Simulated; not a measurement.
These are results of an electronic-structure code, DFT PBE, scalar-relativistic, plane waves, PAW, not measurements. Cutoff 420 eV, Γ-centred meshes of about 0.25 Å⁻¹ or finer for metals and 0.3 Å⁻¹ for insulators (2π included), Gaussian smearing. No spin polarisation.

These are static total energies at zero pressure.

Two forms of La3Sn3Pt2 were relaxed alike.

A.

```
La Sn Pt
1.0
     4.35662    0.00000    0.00000
     0.00000    4.81404    0.00000
     0.00000    0.00000   10.06595
La Sn Pt
3 3 2
Direct
  0.50000 0.50000 0.73659
  0.50000 0.50000 0.26341
  0.50000 0.00000 0.00000
  0.50000 0.00000 0.50000
  0.00000 0.50000 0.00000
  0.00000 0.50000 0.50000
  0.00000 0.00000 0.78130
  0.00000 0.00000 0.21870
```

B.

```
La Sn Pt
1.0
     2.99276    1.72787    6.89245
    -2.99276    1.72787    6.89245
     0.00000   -3.45575    6.89245
La Sn Pt
3 3 2
Direct
  0.50000 0.50000 0.50000
  0.09032 0.09032 0.09032
  0.90968 0.90968 0.90968
  0.50000 0.50000 0.00000
  0.00000 0.50000 0.50000
  0.50000 0.00000 0.50000
  0.22365 0.22365 0.22365
  0.77635 0.77635 0.77635
```

Question: Which is lower in energy, and by how much?

Answer: A is lower, by 25 meV/atom. A has space group Pmmm (No. 47), 26.4 Å³/atom and no gap on its mesh; B has space group R-3m (No. 166), 26.7 Å³/atom and no gap. Counting all near atoms (those within 1.25 times the shortest distance at each site; a plus sign parts nearer from farther groups; a slash parts the counts of unlike sites), A has La 12/8+4, Sn 12/8+4, Pt 12 and B has La 1/18, Sn 6+4, Pt 4. Both come from trial cells of a structure search.

For metals, differences of a few meV/atom aren't resolved. Spin–orbit coupling, which can matter for Pt, is left out. Cells relaxed within their symmetry can be saddle points.

Time and hardware: of two of the runs behind this (PBE cell relaxation; inputs of 8 atoms), the shorter took 12 min of wall time and the longer 24 min, on one thread of Intel Xeon at 2.5 GHz (Skylake/Cascade Lake). Launch command: `dft run input.yaml --threads 1 --pin off --max-ram 2560MiB --backend cpu --events-out ev --progress --plain --runs-dir out`. The hosts were shared, so the times are rough. The program was a development build.
